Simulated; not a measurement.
Computed with DFT PBE, scalar-relativistic, plane waves, PAW. All cells share a 420 eV cutoff and Γ-centred k meshes spaced about 0.3 Å⁻¹ or finer (0.25 for metals, 2π included). No spin polarisation.

Relaxed structures of LuAg3Te3, with energies over the first row. Coordination counts Te atoms around Ag and Lu (those within 1.25 times the shortest such distance or 1.15 times the sum of covalent radii; a plus sign parts nearer from farther groups; a slash parts the counts of unlike sites).

| # | form | sites | V (Å³/atom) | coordination | ΔE (meV/atom) |
| --- | --- | --- | --- | --- | --- |
| 1 | Pm-3m | Lu 1a; Ag 3c; Te 3d | 30.5 | Lu 6, Ag 4 | 0 |
| 2 | P6/mmm | Lu 1a; Ag 3g; Te 2c, 1b | 25.0 | Lu 2+6, Ag 2+4 | 46 |
| 3 | R3m | Lu 3a; Ag 9b; Te 9b | 26.1 | Lu 6, Ag 3+2 | 76 |
| 4 | P-6m2 | Lu 1e; Ag 3j; Te 3k | 26.7 | Lu 6, Ag 4 | 95 |
| 5 | P4mm | Lu 1b; Ag 2c, 1a; Te 1a, 2c | 28.0 | Lu 4, Ag 4/6 | 125 |

A further structure, relaxed alike:

Space group I4mm (No. 107). a = 5.462 Å, b = 5.462 Å, c = 14.994 Å, α = 90.00°, β = 90.00°, γ = 90.00°
| atom | site | symmetry | x | y | z |
| --- | --- | --- | --- | --- | --- |
| Lu | 2a | 4mm | 0.5000 | 0.5000 | 0.4014 |
| Ag | 4b | 2mm. | 0.0000 | 0.5000 | 0.0193 |
| Ag | 2a | 4mm | 0.0000 | 0.0000 | 0.4063 |
| Te | 2a | 4mm | 0.0000 | 0.0000 | 0.0966 |
| Te | 4b | 2mm. | 0.5000 | 0.0000 | 0.3294 |

Task: Where does it fall in the ranking, and at what energy?

Result: It is the lowest, 45 meV/atom below row 1, with space group I4mm (No. 107) and 32.0 Å³/atom. Counting Te atoms around Ag and Lu, this cell has Lu 5, Ag 3/4 and row 1 has Lu 6, Ag 4. Around Lu lie 5 Te at 2.93–2.94 Å and 4 Ag at 3.25 Å; around Ag on a site of symmetry 2mm lie 3 Te at 2.85–2.97 Å, 2 Ag at 3.21 Å and 2 Lu at 3.25 Å; around Ag on a site of symmetry 4mm lie 4 Te at 2.96 Å and 4 Ag at 3.21 Å; around Te on a site of symmetry 4mm lie 1 Lu at 2.93 Å and 4 Ag at 2.97 Å; 1 more site not described.

The k mesh leaves some 4 meV/atom of noise in the energy of each metallic cell. Weakly bound directions are ill-defined at this level, which has no dispersion term (I4mm), and this can change margins and order among such cells. Spin–orbit coupling, which can matter for Te, is left out. With atoms moved at random, the further cell came back. Row 1, row 2, row 3, row 4 and row 5 had no clear such test and can be saddle points. Some types were kept out of the candidates beforehand, so the set may lack a known form.

Wall time of the runs, where recorded: PBE cell relaxation (6 runs, 7 atoms), 76 s to 12 min each on 1 to 4 threads; PBE phonon run, 28 min on 3 threads. They ran on Arm Neoverse V1. Launch command of the longest: `dft run input.yaml --threads 3 --pin off --max-ram 7680MiB --backend cpu --events-out ev --progress --plain --runs-dir out`. The times give a sense of scale, and aren't a controlled comparison. The hosts were shared, and the program was a development build.
